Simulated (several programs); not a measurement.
## Many methods on one cell: SiSnHF (chair-type functionalised monolayer)

SiSnHF as a chair-type functionalised monolayer, relaxed with r2SCAN in the unnamed code, was computed with several methods. In-plane lattice: a = 4.353 Å, b = 4.353 Å, γ = 120.0°; thickness between the outer nuclei 4.09 Å. Si has 1 H at 1.50 Å and 3 Sn at 2.60 Å; Sn has 1 F at 1.92 Å and 3 Si at 2.60 Å; H has 1 Si at 1.50 Å; F has 1 Sn at 1.92 Å. These are computed values for a spin-unpolarised cell that may be hypothetical; none is a measurement.

```cif
data_structure
_symmetry_space_group_name_H-M 'P 1'
_symmetry_Int_Tables_number 1
_cell_length_a 4.3533
_cell_length_b 4.3533
_cell_length_c 31.8055
_cell_angle_alpha 90.000
_cell_angle_beta 90.000
_cell_angle_gamma 120.000
_cell_volume 521.99
loop_
_atom_site_label
_atom_site_type_symbol
_atom_site_fract_x
_atom_site_fract_y
_atom_site_fract_z
_atom_site_occupancy
Si1 Si 0.33333 0.66667 0.32525 1
Sn1 Sn 0.66667 0.33333 0.30410 1
H1 H 0.33333 0.66667 0.37236 1
F1 F 0.66667 0.33333 0.24383 1
```
Periodic in the plane only; c spans the vacuum.

Gaps and times are for a single point on this cell. Times are rough, from shared hosts (Arm Neoverse V1; Arm Neoverse V2), and each method has its own mesh and cell size. A dagger marks a closed or tiny gap in a crystal that DFT finds insulating: a failure of the method or a wrong SCF state. PM6 (MOPAC), PM7 (MOPAC), GFN1-xTB (tblite), GFN2-xTB (tblite) treat a cluster of cells at its zone centre, which samples few k points: where these miss a band edge, the gap comes out too large for that reason alone. Gaps from k meshes are read at a limited set of points (mesh, symmetry points, PBE's band edges), so each method's own least gap may be somewhat smaller. xTB and the PM methods were fitted mostly to molecules, and can miss a solid's gap by electronvolts. Minimal bases can be far off for gaps. Times of the plane-wave rungs are withheld (a dash), since they come from other jobs, hosts and meshes; the meshes of hybrids and Hartree-Fock don't converge their gaps to the digits shown. GLLB-SC's gap includes the derivative discontinuity. d marks a direct gap, i an indirect one (no mark: not told apart).

| method | kind | gap (eV) | atoms computed | processor time |
| --- | --- | --- | --- | --- |
| PM7 (MOPAC) | semi-empirical | 8.09 | cluster | – |
| GFN1-xTB (tblite) | tight binding | 0.14† | cluster | – |
| PM6 (MOPAC) | semi-empirical | 1.20 | cluster | – |
| GFN2-xTB (tblite) | tight binding | 0.00† | cluster | – |
| light PBE (260 eV, its own mesh) | light plane-wave | 0.93 d | 4 | 5.6 s |
| PBE/single zeta (GPAW) | small basis | 0.88 d | 4 | – |
| LDA | semilocal | 0.83 d | 4 | – |
| PBE | semilocal | 0.95 d | 4 | – |
| r2SCAN | semilocal | 1.21 d | 4 | – |
| GLLB-SC (GPAW) | model potential | 1.84 | 4 | – |
| PBE+SOC | semilocal | 0.87 d | 4 | – |
| HSE06 | hybrid | 1.62 d | 4 | – |
| PBE0 | hybrid | 2.24 d | 4 | – |
| LC-ωPBE | hybrid | 5.97 d | 4 | – |
| Hartree-Fock | exact exchange | 6.79 d | 4 | – |
| HSE06+SOC | hybrid | 1.52 d | 4 | – |

Against HSE06 (1.62 eV) and with closed or daggered gaps left aside, the nearest gap at the points sampled is that of HSE06+SOC (-0.10 eV) and the farthest that of PM7 (MOPAC) (+6.48 eV). HSE06 is only a yardstick of convenience, and nearness to it can be luck.

Only the rows marked +SOC include spin-orbit coupling.
